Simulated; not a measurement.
6 guesses for TaAl₃N₄ and where they end

Theory: DFT PBE, scalar-relativistic, plane waves, PAW. All cells share a 420 eV cutoff and Γ-centred k meshes spaced at most about 0.3 Å⁻¹ (about 0.25 or finer for metals, 2π included). No spin polarisation in the final relaxations.

Each guess was relaxed in cell and atoms at zero pressure, within the symmetry of its start. These are static total energies at zero pressure. Coordination counts N atoms around Al and Ta (those within 1.25 times the shortest such distance or 1.15 times the sum of covalent radii). For orderings, «n of Z unlike» gives the unlike atoms among the Z nearest shared sites at the start, averaged over those sites.

```csv
guess,made from,start group,V start (Å³/atom),end group,V end (Å³/atom),coordination at the end,gap on mesh (eV),E over the lowest end (meV/atom)
1,"Ta/Al on rock salt sites, 6.0 of 12 unlike",I4/mmm,13.1,I4/mmm,9.3,"Ta 6, Al 6",0,133
2,"Ta/Al on rock salt sites, 4.0 of 12 unlike",P4/mmm,13.1,P4/mmm,9.3,"Ta 6, Al 6",0,35
3,"Ta/Al on tungsten carbide sites, 1.0 of 8 unlike",P-6m2,13.1,P-6m2,9.6,"Ta 6, Al 6",0.04,277
4,"Ta/Al on tungsten carbide sites, 3.0 of 8 unlike",P-6m2,13.1,P-6m2,9.7,"Ta 6, Al 6",0,389
5,"Ta/Al on nickel arsenide sites, 1.0 of 2 unlike",P-3m1,13.1,P-3m1,9.2,"Ta 6, Al 6",0,0
6,"Ta/Al on rock salt sites, 6.0 of 12 unlike",Pm-3m,13.1,?,?,?,?,?
```

Guess 6 as it starts:

```xyz
8
Lattice="4.7140 0.0000 0.0000 0.0000 4.7140 0.0000 0.0000 0.0000 4.7140" Properties=species:S:1:pos:R:3 pbc="T T T"
Ta    2.3570    2.3570    2.3570
Al    0.0000    2.3570    0.0000
Al    0.0000    0.0000    2.3570
Al    2.3570    0.0000    0.0000
N     2.3570    0.0000    2.3570
N     0.0000    0.0000    0.0000
N     2.3570    2.3570    0.0000
N     0.0000    2.3570    2.3570
```

Task: Predict the end of this guess and its energy over the lowest end.

Result: It ends in Ta and Al ordered on rock salt sites, space group Pm-3m (No. 221), with a = 4.218 Å, 9.4 Å³/atom and no gap; its coordination is Ta 6, Al 6. It lies 139 meV/atom over the lowest end, within the noise of guess 1 and below guess 3. Counting N atoms around Al and Ta, this end and the lowest (guess 5) both have Ta 6, Al 6.

```
CELL_PARAMETERS angstrom
4.21817 0.00000 0.00000
0.00000 4.21817 0.00000
0.00000 0.00000 4.21817
ATOMIC_POSITIONS crystal
Ta 0.50000 0.50000 0.50000
Al 0.00000 0.50000 0.00000
Al 0.00000 0.00000 0.50000
Al 0.50000 0.00000 0.00000
N 0.50000 0.00000 0.50000
N 0.00000 0.00000 0.00000
N 0.50000 0.50000 0.00000
N 0.00000 0.50000 0.50000
```

Energies over the elements count from the elements' standard structures at the same level (N₂ as a molecule), with no fitted energy shifts.

Task: Is the lowest end bound against the elements?

Result: Yes: its formation energy is −0.97 eV/atom. Whether it is stable depends on the other phases of the system, which aren't compared here.

The k mesh leaves some 4 meV/atom of noise in the energy of each metallic cell. Spin–orbit coupling, which can matter for Ta, is left out. A magnetic state wasn't ruled out in cells without spin, among them Pm-3m. Cells relaxed within their symmetry can be saddle points. A lower structure may well exist outside this small set. Some candidate types were left out of the draw beforehand, so a known form may be missing.

Cost: 6 of the runs behind this (PBE cell relaxation; inputs of 8 atoms) took 11 to 94 s of wall time each (median 33 s), on one thread of Intel Xeon 6975P-C (Granite Rapids). Launch command: `dft run input.yaml --threads 1 --pin off --max-ram 2560MiB --backend cpu --events-out ev --progress --plain --runs-dir out`. The hosts were shared, and the program was a development build.
